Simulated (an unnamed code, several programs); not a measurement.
ZnO in the NiAs-type structure, relaxed with r2SCAN in the unnamed code (plane waves, PAW): space group P6_3/mmc (No. 194), hexagonal; conventional cell a = 2.977 Å, c = 5.126 Å, 9.83 Å³ an atom. Zn has 6 O at 2.14 Å; O has 6 Zn at 2.14 Å. The cell was then scaled with its shape and fractional coordinates held, which makes it stiffer than a relaxed compression. Values at 0 K without nuclear motion; spin polarisation is off, and the phase may be a hypothetical one.

| V (Å³/atom) | E (meV/atom) |
| --- | --- |
| 9.244 | 23.27 |
| 9.539 | 5.50 |
| 9.834 | 0.00 |
| 10.424 | 18.76 |

**Question.** Pass a cubic E = c₀ + c₁u + c₂u² + c₃u³, with u = V − 9.760 Å³, through these points.

**Answer.** c₀ = 0.32, c₁ = -8.962, c₂ = 62.911, c₃ = -11.4423 (meV and Å³).

**Question.** Where is the minimum, and what bulk modulus follows?

**Answer.** dE/du = 0 at u = +0.073, so V₀ = 9.83 Å³. B = V₀ d²E/dV² = 9.83 × (2c₂ + 6c₃u) = 9.83 × 120.833 = 1188 meV/Å³, and 1 meV/Å³ is 0.16022 GPa: 190 GPa. A third-order Birch-Murnaghan fit to all five points gives 9.83 Å³ and 188 GPa.

**Question.** Predict the energy and the pressure at the withheld volume, 10.129 Å³.

**Answer.** With u = +0.369: E ≈ 5.00 meV and P = −dE/dV ≈ -5.25 GPa. The run gives 4.94 meV and, from its stress, -5.22 GPa.

Time and hardware: 5 of the runs behind this (r2SCAN single point; inputs of 4 atoms) took 2.6 to 2.7 s of wall time each (median 2.6 s), on 2 threads of Arm Neoverse V1. Launch command: `dft run input.yaml --threads 2 --pin off --max-ram 2764MiB --backend cpu --events-out ev --progress --plain --runs-dir out`. The hosts were shared, and the unnamed code was a development build.
